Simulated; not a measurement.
# CdS under strain: 33S NMR of the central transition

Cell: a COD entry, relaxed with PBE at fixed cell and then changed (z stretched by 3 %, ions relaxed).

```
Cd S
1.0
     4.15000    0.00000    0.00000
    -2.07500    3.59401    0.00000
     0.00000    0.00000    6.93911
Cd S
2 2
Cartesian
  0.0000 2.3960 0.0152
  2.0750 1.1980 3.4848
  0.0000 2.3960 2.5869
  2.0750 1.1980 6.0565
```

Atom numbers follow the list; atoms alike are taken as one site, whose name carries the number of the first.

All values are calculated (DFT, PBE, plane waves and PAW, scalar-relativistic, 420 eV cutoff, Γ-centred 12×12×7 k-points, Fermi–Dirac smearing 0.02 eV), not measured.

33S has I = 3/2 and Q = -69.40 mb (Pyykkö 2018); at 18.8 T its Larmor frequency is ν₀ = 61.5 MHz. Only the quadrupole interaction is simulated: positions count from each site's isotropic chemical shift, and J coupling is left out, as are shift anisotropy and dipolar coupling, which fast spinning averages.

Question: Simulate the second-order pattern (fast magic-angle spinning, Gaussian broadening 0.07 kHz) of site S (4 Cd at 2.56–2.57 Å).

Answer: The calculation gives C_Q = -1.50 MHz and η = 0.00, so ν_Q = 0.750 MHz and the centre of gravity lies at -14.9 ppm (-0.914 kHz).

```tsv
offset (kHz)	height
-2.364	0
-2.270	4
-2.177	6
-2.084	6
-1.991	6
-1.897	6
-1.804	7
-1.711	7
-1.618	7
-1.524	9
-1.431	78
-1.338	74
-1.244	53
-1.151	47
-1.058	44
-0.965	43
-0.871	43
-0.778	44
-0.685	47
-0.592	53
-0.498	64
-0.405	100
-0.312	84
-0.219	1
```

An axis of threefold or higher order runs through S, so V_zz lies along it and η is zero.

Without spin–orbit coupling (the program notes it for Cd) the gradients can shift by some per cent, and by up to a factor of two, as the program warns.

The run behind this (4 atoms in its input) took 27 s on one thread of AMD EPYC 9R14 (Zen 4), with a peak memory of 0.59 GiB. Launch command: `dft run input.yaml --threads 1 --pin off --max-ram 3072MiB --backend cpu --events-out ev --progress --plain --runs-dir out`. The host was shared, so the time is rough. The program was a development build.
